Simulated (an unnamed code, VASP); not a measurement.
**MgO: VASP beside the unnamed code**

```
Mg O
1.0
     3.29422    0.00000    0.00000
    -1.64711    2.85288    0.00000
     0.00000    0.00000   28.00000
Mg O
1 1
Direct
  0.33333 0.66667 0.50000
  0.66667 0.33333 0.50000
```

The cell was built by a generator and needn't be a form met in nature.

Alike in both runs: functional PBE; dispersion D3(BJ); k mesh 9 × 9 × 1; occupations gaussian, width 0.02 eV; no spin polarisation.

The unnamed code relaxed the structure, and its values are those at the end. VASP's run is a single point on that final structure, the one shown.

```csv
,VASP,unnamed code
version,VASP 6.6.1,unnamed code
potentials or method,"VASP PAW PBE potentials, release 64 (Mg, O)","scalar-relativistic, plane waves, PAW"
plane-wave cutoff (eV),520,420
valence electrons in the cell,8,16
```

```tsv
	VASP	unnamed code	unnamed code less VASP
gap on the k mesh at the Fermi level (eV)	3.39	3.39	+0.009
least direct gap on the mesh (eV)	3.71	3.71	+0.001
```

The two sets of potentials don't hold the same shells in valence. The unnamed code warned: «structure_snapped_to_symmetry».
